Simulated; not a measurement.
Ga2SbP, ordered on the zincblende lattice (P-4m2) with 4 atoms a cell, relaxed with r2SCAN, was run in a PAW code under altered settings. All numbers are computed, without spin polarisation but where a row says otherwise.

```xyz
4
Lattice="4.0926 0.0000 0.0000 0.0000 4.0926 0.0000 0.0000 0.0000 5.8035" Properties=species:S:1:pos:R:3 pbc="T T T"
P     0.0000    0.0000    0.0000
Ga    0.0000    2.0463    4.5033
Sb    2.0463    2.0463    2.9017
Ga    2.0463    0.0000    1.3002
```

The base run's other keys:
```yaml
kpoints:
  mp_grid: { grid: [4, 4, 2] }
hamiltonian:
  xc: hse06
scf:
  occupations: { method: fermi_dirac, width: 0.02 }
  n_extra_bands: 5
```

It takes 19 iterations with 1891 plane waves at 420 eV and 12 k points, and leaves a mean stress of +0.37 GPa. The gap over this mesh is 0.861 eV.

Outcomes, with energy and stress as changes against the base:

| setting | outcome | ΔF (meV/atom) | Δ mean stress (GPa) | gap on the mesh (eV) | iterations |
| --- | --- | --- | --- | --- | --- |
| PBE hybrid, exx coeff 1.0, omega 0.2078 1/Å | converged | – | -4.2 | 3.212 | 27 |
| PBE hybrid, exx coeff -0.2, omega 0.1 1/Å | refused | – | – | – | – |
| basis.ecutwfc: 200 | converged, warned | +6980 | +4.0 | 0.791 | 23 |
| kpoints.mp_grid.grid: [5, 5, 5] | converged | -21 | -0.1 | 0.839 | 19 |

A dash marks a value that wasn't obtained or can't be compared. Stress is positive in compression. The base's mesh is coarse for a hybrid, so its own values aren't converged.

- PBE hybrid, exx coeff 1.0, omega 0.2078 1/Å. That is 100 % exact exchange, screened with ω = 0.2078 1/Å, against HSE06's 25 % screened at 0.208 1/Å. The mean stress moves by -4.2 GPa and the gap on the mesh by +2.350 eV (to 3.212). Totals of different functionals aren't comparable. The program warns that on this mesh the truncation of the exchange isn't bounded, so part of the change can be an error of the mesh.
- PBE hybrid, exx coeff -0.2, omega 0.1 1/Å. The program doesn't start. Error: invalid value for `hamiltonian.xc.exx.coeff`: must be finite and in (0, 1]; got -0.2
- basis.ecutwfc: 200. 633 plane waves in place of 1891. The free energy moves by +6980 meV an atom, the mean stress by +4.0 GPa and the gap on the mesh by -0.071 eV (to 0.791). The basis is too small: these are errors of the cutoff. Warned: cutoff below recommended.
- kpoints.mp_grid.grid: [5, 5, 5]. The free energy moves by -21 meV an atom, the mean stress by -0.1 GPa (single components by up to 0.4) and the gap on the mesh by -0.022 eV (to 0.839). The difference shows how far the base mesh is converged.

No spin-orbit coupling is included; it can move band edges with weight on the heavy atoms by tenths of an eV.

The stress of a hybrid is loosely converged in these runs.

The meshes of the hybrids are coarse, so their gaps aren't converged to the digits shown.

Run times: 4 of the runs behind this (inputs of 4 atoms) took 6.3 to 36 s of wall time each, on 4 threads (processor not recorded). For example: HSE06 single point, 15 s. Launch command: `dft run input.yaml --threads 4 --pin off --max-ram 3686MiB --backend cpu --events-out ev --progress --plain --runs-dir out`. The program was a development build.
